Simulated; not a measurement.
**NaGa4: from a guess to a relaxed structure**

All numbers below come from DFT PBE, scalar-relativistic, plane waves, PAW. Cutoff 420 eV, Gaussian smearing, Γ-centred meshes. Cell and atoms relax first on a coarse mesh, the cell is then made exact in the group found at 0.06 to 0.08 Å, and last on a converged mesh; the steps can't lower the symmetry of their start. No spin polarisation.

Recipe of this trial structure of NaGa4: random cell by space group and Wyckoff sites (P6/mmm, No. 191). The dimensions are guesses.

```yaml
crystal:
  lattice:
    - [4.69592, 0.00000, 0.00000]
    - [-2.34796, 4.06679, 0.00000]
    - [0.00000, 0.00000, 5.30565]
  atoms:
    - { symbol: Na, position: [0.00000, 0.00000, 0.00000] }
    - { symbol: Ga, position: [0.33333, 0.66667, 0.68819] }
    - { symbol: Ga, position: [0.66667, 0.33333, 0.68819] }
    - { symbol: Ga, position: [0.66667, 0.33333, 0.31181] }
    - { symbol: Ga, position: [0.33333, 0.66667, 0.31181] }
```

Formation energies are uncorrected and refer to the elements' standard structures at the same level.

Task: Where does the relaxation end?

Result: The symmetry stays P6/mmm (No. 191). The volume per atom grows by 14.4 %, from 20.3 to 23.2 Å³. The shortest distance goes from 2.00 Å (Ga–Ga) to 2.55 Å (Ga–Ga). The ratio c/a of the conventional cell changes by a factor of 1.38. Conventional cell: a = 4.413 Å, c = 6.873 Å. Around Na lie 12 Ga at 3.29 Å; Ga is surrounded by 3 Ga at 2.55 Å, 1 Ga at 2.72 Å and 3 Na at 3.29 Å.

```cif
data_structure
_symmetry_space_group_name_H-M 'P6/mmm'
_symmetry_Int_Tables_number 191
_cell_length_a 4.4134
_cell_length_b 4.4134
_cell_length_c 6.8726
_cell_angle_alpha 90.000
_cell_angle_beta 90.000
_cell_angle_gamma 120.000
_cell_volume 115.93
loop_
_atom_site_label
_atom_site_type_symbol
_atom_site_symmetry_multiplicity
_atom_site_Wyckoff_symbol
_atom_site_fract_x
_atom_site_fract_y
_atom_site_fract_z
_atom_site_occupancy
Na1 Na 1 a 0.00000 0.00000 0.00000 1
Ga1 Ga 4 h 0.33333 0.66667 0.69806 1
```

Task: How does it come out in energy, and is it a metal?

Result: The energy over the elements is −0.03 eV/atom. The gap on the 12×12×6 mesh of the 5-atom cell is 0 eV (a metal).

The last run used Gaussian smearing of 0.10 eV. For metals, differences of a few meV/atom aren't resolved. Symmetry constrained the relaxation, so the result can be a saddle point. Another cell of the same search, in I4/mmm, lies 112 meV/atom lower, so this cell isn't the stable form at this level.

Timing: 4 of the runs behind this (PBE cell relaxation; inputs of 5 atoms) took 14 s to 2.2 min of wall time each, on one thread of Intel Xeon at 2.7 GHz. Launch command: `dft run input.yaml --threads 1 --pin off --max-ram 2560MiB --backend cpu --events-out ev --progress --plain --runs-dir out`. The hosts were shared with other jobs. The program was a development build.
